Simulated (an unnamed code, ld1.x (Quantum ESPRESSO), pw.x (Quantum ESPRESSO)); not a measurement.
Equation-of-state test of one TM potential (W (Z = 74))

```json
{"Element": "tungsten", "Generator": "ld1.x (Quantum ESPRESSO) 7.5", "Type": "norm-conserving Troullier–Martins (Kleinman–Bylander form)", "Functional": "PBE", "Relativity": "scalar-relativistic", "Frozen core": "[Xe] 4f14", "Valence charge": "6", "Reference configuration": "5d4 6s1 6p0 (charge +1)", "Partial waves": "6s (bound): rc 2.30 bohr; 5d (bound): rc 2.70 bohr; 6p (bound, empty): rc 3.45 bohr", "Local potential": "the p channel", "Core correction": "none"}
```

Atomic tests: cutoffs needed: 25 Ry and 30 Ry (the cutoffs (Ry, on a coarse ladder) from which the occupation-weighted sum of valence levels, in a spherical-Bessel basis at the reference potential, stays within 10 and 1 mRy of its value at 400 Ry); ghost test: no extra level below or beside the all-electron valence levels (s, d, p, f tested) (spherical-Bessel basis up to 400 Ry, 20 bohr box); largest excitation error: +34 meV (all-electron minus pseudo) for 5d4 6s0 6p0, out of 7 test configurations.

Crystal test: fcc W in pw.x 7.5, no spin, 14³ k-points, Fermi–Dirac smearing 0.01 Ry, cutoffs 40/160 Ry. The reference is all-electron LAPW (unnamed code) with the same functional, mesh and smearing; V0 and B0 come from Birch–Murnaghan fits to the pressures at five volumes. Errors are pseudo minus all-electron; Δ is the rms difference of the E(V) curves that follow from these fits, minima aligned, over ±6 % about the mean V0. Mesh and smearing are coarse, so the numbers serve the comparison and aren't converged zero-temperature values; the lattice is a test structure that the element need not adopt.

All-electron: a0 = 4.039 Å (V0 = 16.47 Å³/atom), B0 = 280.9 GPa.

Task: How far does the potential miss the all-electron equation of state?

Result: mean pressure error (GPa): +31.44. The pressure does not cross zero within the volumes sampled, so no fit is given. The largest radius (3.45 bohr) exceeds half the bond length (2.70 bohr), so the spheres overlap, which is one possible source of error among others. This is a poor potential for the solid. The atomic tests give no hint of an error of this size, and its cause was not traced.

```json
{"V (Å³/atom)": "15.654", "P all-electron (GPa)": "15.90", "P pseudo (GPa)": "53.49"}
{"V (Å³/atom)": "16.066", "P all-electron (GPa)": "7.42", "P pseudo (GPa)": "41.60"}
{"V (Å³/atom)": "16.478", "P all-electron (GPa)": "-0.06", "P pseudo (GPa)": "31.07"}
{"V (Å³/atom)": "16.890", "P all-electron (GPa)": "-6.66", "P pseudo (GPa)": "21.73"}
{"V (Å³/atom)": "17.302", "P all-electron (GPa)": "-12.47", "P pseudo (GPa)": "13.46"}
```

Task: At the middle volume, how do free energy and pressure move when the wave cutoff is lowered (ecutrho kept at four times it)?

Result:

| cutoff (Ry) | shift of F (meV/atom) | shift of P (GPa) |
| --- | --- | --- |
| 18 | +1300.8 | -55.47 |
| 24 | +119.3 | -8.20 |
| 32 | +2.1 | +0.01 |

The run at the middle volume (104 k-points, 9 iterations) took about 7 s on one core of a shared host (Neoverse-V1, 32 threads, 247 GiB, load 19).
